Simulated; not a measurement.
The calculation used an electronic-structure code, DFT PBE, scalar-relativistic, plane waves, PAW. Several structures of Te3O from a search were relaxed, and the powder pattern of one of them was computed from 10° to 70° in 2θ (λ = 1.5406 Å).

Cu Kα1 powder pattern (kinematic, no thermal factors).
| 2θ (°) | relative intensity |
| --- | --- |
| 11.52 | 1 |
| 19.95 | 20 |
| 21.37 | 11 |
| 23.16 | 4 |
| 24.72 | 77 |
| 27.49 | 100 |
| 28.08 | 78 |
| 33.23 | 7 |
| 34.20 | 11 |
| 35.05 | 44 |
| 35.08 | 6 |
| 36.24 | 2 |
| 37.30 | 52 |
| 37.53 | 1 |
| 39.70 | 61 |
| 40.30 | 15 |
| 40.55 | 3 |
| 43.52 | 9 |
| 43.59 | 8 |
| 43.65 | 6 |
| 44.21 | 16 |
| 45.11 | 43 |
| 47.15 | 1 |
| 47.34 | 1 |
| 49.48 | 17 |
| 49.66 | 2 |
| 49.69 | 3 |
| 50.70 | 4 |
| 52.25 | 10 |
| 52.31 | 9 |
| 52.85 | 19 |
| 55.13 | 6 |
| 55.62 | 2 |
| 56.74 | 13 |
| 57.70 | 3 |
| 58.05 | 7 |
| 58.63 | 6 |
| 60.25 | 1 |
| 60.43 | 10 |
| 60.76 | 2 |
| 61.33 | 1 |
| 61.72 | 8 |
| 62.69 | 8 |
| 62.82 | 11 |
| 64.48 | 14 |
| 65.40 | 10 |
| 66.62 | 1 |
| 67.36 | 2 |
| 67.45 | 1 |
| 67.58 | 2 |
| 67.62 | 15 |
| 68.46 | 12 |
| 68.84 | 11 |
| 69.77 | 5 |

Task: Which structure gives it?
A.

Space group Pm (No. 6). a = 4.507 Å, b = 3.242 Å, c = 7.781 Å, α = 90.00°, β = 99.48°, γ = 90.00°
| atom | site | symmetry | x | y | z |
| --- | --- | --- | --- | --- | --- |
| Te | 1b | m | 0.0284 | 0.5000 | 0.0380 |
| Te | 1b | m | 0.2610 | 0.5000 | 0.6802 |
| Te | 1b | m | 0.7754 | 0.5000 | 0.3815 |
| O | 1b | m | 0.4602 | 0.5000 | 0.1152 |

B.

Space group P4/nmm:1 (No. 129). a = 3.902 Å, b = 3.902 Å, c = 13.897 Å, α = 90.00°, β = 90.00°, γ = 90.00°
```csv
atom,site,symmetry,x,y,z
Te,2c,4mm,0.5000,0.0000,0.5387
Te,2c,4mm,0.0000,0.5000,0.7916
Te,2c,4mm,0.5000,0.0000,0.9061
O,2a,-4m2,0.5000,0.5000,0.0000
```

C.

Space group R-3:H (No. 148). a = 7.447 Å, b = 7.447 Å, c = 15.095 Å, α = 90.00°, β = 90.00°, γ = 120.00°
```
atom  site  symmetry       x       y       z
  Te   18f         1  0.3665  0.9722  0.3865
   O    6c        3. 0.3333  0.6667  0.4207
```

Result: A. Its strongest line, at 2θ = 27.49°, has d = λ/(2 sin θ) = 3.242 Å and is the (0 1 0) reflection of the conventional Pm cell with a = 4.507 Å, b = 3.242 Å, c = 7.781 Å, β = 99.5°. The others have their strongest lines at 29.8° (R-3); 29.9° (P4/nmm). In energy it is the lowest of those shown.

These are computed cells and needn't be stable.

Run times: 3 of the runs behind this (PBE cell relaxation; inputs of 4 to 8 atoms) took 5.6 to 15 min of wall time each, on 1 to 4 threads of Intel Xeon at 2.5 GHz (Skylake/Cascade Lake). Launch command of the longest: `dft run input.yaml --threads 1 --pin off --max-ram 2560MiB --backend cpu --events-out ev --progress --plain --runs-dir out`. The hosts were shared, so the times are rough. The program was a development build.
